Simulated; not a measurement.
In2AsN as one 8-atom ordering (P-4m2) on the zincblende lattice was put through the program (plane waves). Cell and atoms come from a relaxation with r2SCAN.

The cell given to it:
```xyz
8
Lattice="3.9765 0.0000 0.0000 0.0000 3.9765 0.0000 0.0000 0.0000 10.7046" Properties=species:S:1:pos:R:3 pbc="T T T"
N     1.9883    0.0000    0.9818
In    1.9883    1.9883    0.0000
N     0.0000    1.9883    9.7229
In    0.0000    0.0000    8.6502
As    1.9883    0.0000    6.9952
In    1.9883    1.9883    5.3523
As    0.0000    1.9883    3.7095
In    0.0000    0.0000    2.0544
```

The log, with set-up remarks and timings taken out:
```
scf.n_extra_bands = 6 over 46 filled bands (N_el = 92.0): the run solves 52 bands
Pseudopotential: N, paw, valence charge 5, recommended cutoff 420 eV (normal)
Pseudopotential: In, paw, valence charge 13, recommended cutoff 420 eV (normal)
Pseudopotential: As, paw, valence charge 15, recommended cutoff 420 eV (normal)
Functional definition: PBE
Crystal: 8 atoms, lattice volume = 169.270 Å³
Basis set: ecut = 420 eV, 3323 PW (Γ)
Symmetry: 8 space group operations
Space group: P-4m2 (ITA 115)
k-points: 30 of 144 (time reversal used)
preconditioner: auto → LDOS  [σ=0.020 eV  ℏωp=24.2 eV  β→1.0]
Free energy (F): -32870.799943 eV
Internal energy: -32870.798836 eV  (E = F + TS)
E sigma→0 (E₀):  -32870.799389 eV
Entropy (-TS):   -0.001107 eV (-0.138 meV/atom)
Fermi energy:    9.065209 eV
--- Per-component energies (eV) ---
  E_band       = -611.527646
  E_kinetic    = 1437.038875
  E_local      = -8879.796995
  E_nonlocal   = 223.037864
  E_hartree    = 4055.204899
  E_xc         = -1137.447862
  E_vxc        = -705.875813
  E_paw        = -20550.193377
  E_vpaw       = -796.345178
  E_ewald      = -8018.642531
  E_smearing   = -0.001107
--- Forces (eV/Å), atoms counted from 1 ---
  atom   1  N       0.00000      0.00000      0.02003
  atom   2  In      0.00000      0.00000      0.00000
  atom   3  N       0.00000      0.00000    -0.02003
  atom   4  In      0.00000      0.00000    -0.01661
  atom   5  As      0.00000      0.00000    -0.00595
  atom   6  In      0.00000      0.00000      0.00000
  atom   7  As      0.00000      0.00000      0.00595
  atom   8  In      0.00000      0.00000      0.01661
--- Stress (GPa, compression-positive) ---
        2.819256       0.000000       0.000000
        0.000000       2.819256       0.000000
        0.000000       0.000000       2.679999
  P = ⅓ Tr σ = 2.7728 GPa (27.728 kbar)
--- Band table (eV; the first three rows and the last of 30) ---
  k-point 0: bands = […, 6.9353, 7.8876, 7.8876, 8.0477, 8.4379, 9.0295, 9.0295, 10.9716, 11.3798, 11.8298, …]
  k-point 1: bands = […, 6.8891, 7.3371, 7.9581, 7.9581, 8.9996, 8.9996, 9.2247, 10.8645, 11.3132, 11.5997, …]
  k-point 2: bands = […, 6.8469, 6.8469, 8.0276, 8.0276, 8.9666, 8.9666, 10.0004, 10.3424, 11.3865, 11.3893, …]
  k-point 29: bands = […, 6.0140, 6.1877, 6.1934, 6.3912, 6.3912, 6.4182, 11.3006, 11.3006, 11.6205, 11.7644, …]
```

Problem. Write the input file that gave this output, leaving the band path aside.

Solution.
```yaml
crystal:
  # lattice and atoms as above
kpoints:
  mp_grid: { grid: [6, 6, 4] }
hamiltonian:
  xc: pbe
scf:
  occupations: { method: fermi_dirac, width: 0.02 }
  n_extra_bands: 6
output:
  forces: true
  stress: true
  eigenvalues: true
```
A single point prints forces and stress when the output block asks for them. This is the file that was run, less any keys that only write grids; thresholds and some counts can't be read off the log exactly.

With PBE the bands overlap by 0.01 eV (counted from 1, band 46 peaks at Γ and band 47 bottoms out at Γ–Z (0.30 of the way from Γ)): no gap.

Run as `dft run input.yaml --threads 4 --pin off --max-ram 6451MiB --backend cpu --events-out ev --progress --plain --runs-dir out`. It took 19 s on 4 threads of Arm Neoverse V2, on a shared host; peak host memory 0.78 GiB.

No spin polarisation and no zero-point or thermal motion; the cell was built from a prototype and may be hypothetical.

No spin-orbit coupling is included; it can move band edges with weight on the heavy atoms by tenths of an eV.

Gaps or overlaps of about a tenth of an eV are at the limit of these meshes: between the points read a gap can be smaller or closed.
